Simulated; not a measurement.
**Ir, hcp: geometry optimisation**

The calculation used DFT, PBE, plane waves (420 eV) with PAW, scalar-relativistic.

k-point mesh 13×13×7, Fermi-Dirac smearing 0.1 eV, no spin polarisation. Cell and atoms relax.

Starting structure:

```yaml
crystal:
  lattice:
    - [2.7148619862, 0.0, 0.0]
    - [-1.3574309931, 2.3511394478, 0.0]
    - [0.0, 0.0, 4.4333696235]
  atoms:
    - { symbol: Ir, position: [0.3333333333, 0.6666666667, 0.25] }
    - { symbol: Ir, position: [0.6666666667, 0.3333333333, 0.75] }
hamiltonian:
  xc: pbe
  pseudopotentials:
    kind: paw
    paw:
      Ir: "pseudopotentials/Ir.paw"
basis:
  ecutwfc: 420
  fft_grid_basis: typed
kpoints:
  mp_grid: { grid: [13, 13, 7], shift: [0, 0, 0] }
magnetization:
  spin_polarized: false
scf:
  occupations: { method: fermi_dirac, width: 0.1 }
relax:
  max_steps: 60
  f_tol: 0.01
  cell: {}
```

Q: What cell does the relaxation end in?

A: P6_3/mmc with a = 2.749 Å, c = 4.458 Å (c/a = 1.622); 14.58 Å³ per atom against 14.15 at the start (3.1 %).

Q: How much energy does the relaxation gain?

A: 15.0 meV per atom.

Path of the relaxation (the plane waves are chosen anew near the end, which can shift the energy a little):

| step | E − E(final) (meV/atom) | V (Å³/atom) | P (GPa) | max force (eV/Å) |
| --- | --- | --- | --- | --- |
| 0 | 14.99 | 14.149 | 11.12 | 0.000 |
| 1 | 0.42 | 14.635 | -1.21 | 0.000 |
| 2 | 0.20 | 14.584 | 0.00 | 0.000 |
| 3 | 0.00 | 14.584 | -0.03 | 0.000 |

Time and hardware: the PBE relaxation behind this (2 atoms in its input) took 15 s (wall time) on one thread (processor not recorded). The program was a development build.
